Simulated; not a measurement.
# Sc2C: a single-point run

The task is a single-point run on Sc2C. The structure is shown as the input types it.

Program: an electronic-structure code. Level of theory: DFT, PBE, PAW with the program's default frozen-core files, scalar-relativistic. These are calculated values, not measurements.

1 further run of the same task is left out (it didn't finish).

## (1) The starting structure

Symmetry: P-3m1, No. 164, trigonal system. The conventional cell has a = 3.208 Å, b = 3.208 Å, c = 3.050 Å, α = 90.00°, β = 90.00°, γ = 120.00°. Sc (site symmetry 3m) has 3 C at 2.07 Å and 3 Sc at 2.21 Å as nearest neighbours. C (site symmetry -3m) is surrounded by 6 Sc at 2.07 Å.

As a file:

```cif
data_structure
_symmetry_space_group_name_H-M 'P 1'
_symmetry_Int_Tables_number 1
_cell_length_a 3.2076
_cell_length_b 3.2076
_cell_length_c 3.0498
_cell_angle_alpha 90.000
_cell_angle_beta 90.000
_cell_angle_gamma 120.000
_cell_volume 27.17
loop_
_atom_site_label
_atom_site_type_symbol
_atom_site_fract_x
_atom_site_fract_y
_atom_site_fract_z
_atom_site_occupancy
Sc1 Sc 0.66667 0.33333 0.80324 1
Sc2 Sc 0.33333 0.66667 0.19676 1
C1 C 0.00000 0.00000 0.50000 1
```

## (2) Input and run

File input.yaml:

```yaml
crystal:
  lattice:
    - [3.20761061, 0.0, 0.0]
    - [-1.603805305, 2.7778722738, 0.0]
    - [0.0, 0.0, 3.0498130833]
  atoms:
    - { symbol: Sc, position: [0.6666666667, 0.3333333333, 0.8032371179] }
    - { symbol: Sc, position: [0.3333333333, 0.6666666667, 0.1967628821] }
    - { symbol: C, position: [0.0, 0.0, 0.5] }
kpoints:
  mp_grid: { grid: [12, 12, 7] }
  band_path:
    path:
      - [0.0, 0.0, 0.0]
      - [0.5, 0.0, 0.0]
      - [0.3333333333, 0.3333333333, 0.0]
      - [0.0, 0.0, 0.0]
      - [0.0, 0.0, 0.5]
      - [0.5, 0.0, 0.5]
      - [0.3333333333, 0.3333333333, 0.5]
      - [0.0, 0.0, 0.5]
      - [0.5, 0.0, 0.5]
    npoints: 6
scf:
  occupations: { method: gaussian, width: 1.0 }
  max_iter: 60
hamiltonian:
  xc: pbe
  pseudopotentials: { kind: paw }
output:
  forces: true
  stress: true
  eigenvalues: true
  efg: { contact_densities: true }
  populations: true
```

Started as:

```sh
$ dft run input.yaml --threads 1 --pin off --max-ram 3072MiB --backend cpu --events-out ev --progress --plain --runs-dir out
```

**Question.** How will this run end, and is anything wrong with its input?

The program finished normally. It gives a pressure of 115 GPa, which is large; a structure far from rest gives such values too, whatever the setting.

The suspect setting: scf.occupations.method is gaussian; scf.occupations.width is 1.0. A smearing of this width stands for electrons at many thousands of kelvin; it empties bonding states and fills antibonding ones.

To check: set scf.occupations.method to fermi_dirac and scf.occupations.width to 0.05.

Cost: two timed runs behind this (inputs of 3 atoms) took 2.8 s of wall time each, on one thread of Intel Xeon 6975P-C (Granite Rapids). The hosts were shared, and the program was a development build.
